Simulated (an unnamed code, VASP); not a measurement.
## Mn in VASP and in the unnamed code

```xyz
1
Lattice="-1.3713 1.3713 1.3713 1.3713 -1.3713 1.3713 1.3713 1.3713 -1.3713" Properties=species:S:1:pos:R:3 pbc="T T T"
Mn    0.0000    0.0000    0.0000
```

Alike in both runs: task single point; functional BLYP; k mesh 18 × 18 × 18; occupations fermi-dirac, width 0.1 eV; no spin polarisation.

|  | VASP | unnamed code |
| --- | --- | --- |
| version | VASP 6.6.1 | unnamed code |
| potentials or method | VASP PAW PBE potentials, release 64 (Mn_pv) | plane waves (420 eV) with PAW, scalar-relativistic |
| plane-wave cutoff (eV) | 520 | 420 |
| valence electrons in the cell | 13 | 15 |

```tsv
	VASP	unnamed code	unnamed code less VASP
pressure (GPa)	25.0	24.8	-0.14
```

The two sets of potentials don't hold the same shells in valence.

Caveats: so large a pressure means that the cell lies far from this level's equilibrium, or that cutoff or potentials fall short (VASP); the potentials were made for another functional, which shifts forces and pressure (VASP); the run has no spin polarisation. Spin polarisation is off, so any magnetic state and its effect on volume and gap are missing.

Run times:

|  | VASP | unnamed code |
| --- | --- | --- |
| wall time | not given | 1.2 s |
| run on | 1 core | 2 threads |
| processor | Intel Xeon Platinum 8375C (Ice Lake) | Arm Neoverse V1 |
| launch command | `mpirun -np 1 vasp_std > vasp.out` | not recorded |

Each run was timed once on a shared host, so it is rough. A run may also have computed things that aren't shown. The unnamed code was a development build.
